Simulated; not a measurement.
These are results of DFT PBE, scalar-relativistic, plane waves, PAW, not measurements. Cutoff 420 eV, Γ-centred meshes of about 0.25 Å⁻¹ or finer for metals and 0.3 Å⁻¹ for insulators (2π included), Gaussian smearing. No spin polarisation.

Structures of YTl4, relaxed with PBE:

A.

Space group P4mm (No. 99). a = 4.620 Å, b = 4.620 Å, c = 7.703 Å, α = 90.00°, β = 90.00°, γ = 90.00°
```tsv
atom	site	symmetry	x	y	z
Y	1b	4mm	0.5000	0.5000	0.4014
Tl	1a	4mm	0.0000	0.0000	0.3488
Tl	2c	2mm.	0.5000	0.0000	0.6987
Tl	1b	4mm	0.5000	0.5000	0.9961
```

B.

Space group P6/mmm (No. 191). a = 5.243 Å, b = 5.243 Å, c = 6.720 Å, α = 90.00°, β = 90.00°, γ = 120.00°
```csv
atom,site,symmetry,x,y,z
Y,1a,6/mmm,0.0000,0.0000,0.0000
Tl,4h,3m.,0.3333,0.6667,0.2553
```

C.

Space group I4/mmm (No. 139). a = 8.148 Å, b = 8.148 Å, c = 4.519 Å, α = 90.00°, β = 90.00°, γ = 90.00°
```tsv
atom	site	symmetry	x	y	z
Y	2a	4/mmm	0.0000	0.0000	0.0000
Tl	8j	m2m.	0.0000	0.2948	0.5000
```

With PBE the energies per atom relative to A are: B +46 meV, C −20 meV.

Question: Does r2SCAN, as single points on these cells at 500 eV, keep the order?

Answer: The order stays C < A < B.

```
cell   group  coarse PBE screen (meV/atom, to 10)  PBE, fine mesh (meV/atom)  r2SCAN at the PBE cell (meV/atom)  r2SCAN pressure (GPa)  gap PBE (eV)  gap r2SCAN (eV)
   A    P4mm                                    0                          0                                  0                   -1.3          0.00             0.00
   B  P6/mmm                                  -50                         46                                 40                   -1.6          0.00             0.00
   C  I4/mmm                                    0                        -20                                -25                   -1.5          0.00             0.00
```

Energies count from A, gaps are read on the mesh, and pressure is positive in compression.

The k mesh leaves some 4 meV/atom of noise in the energy of each metallic cell. These runs have no spin–orbit coupling, which can matter for Tl. With atoms moved at random, C (by 87 meV/atom) fell into a lower structure. A and B had no clear such test and can be saddle points.

Wall times, where recorded: r2SCAN single point (3 runs, 5 atoms), 13 to 43 s each on one thread; PBE cell relaxation (3 runs, 5 atoms), 36 s to 7.1 min each on one thread; PBE phonon run, 17 min on 3 threads. They ran on Intel Xeon Platinum 8488C (Sapphire Rapids). Launch command of the longest: `dft run input.yaml --threads 3 --pin off --max-ram 7680MiB --backend cpu --events-out ev --progress --plain --runs-dir out`. This isn't a like-for-like benchmark. The hosts were shared, so the times are rough. The program was a development build.
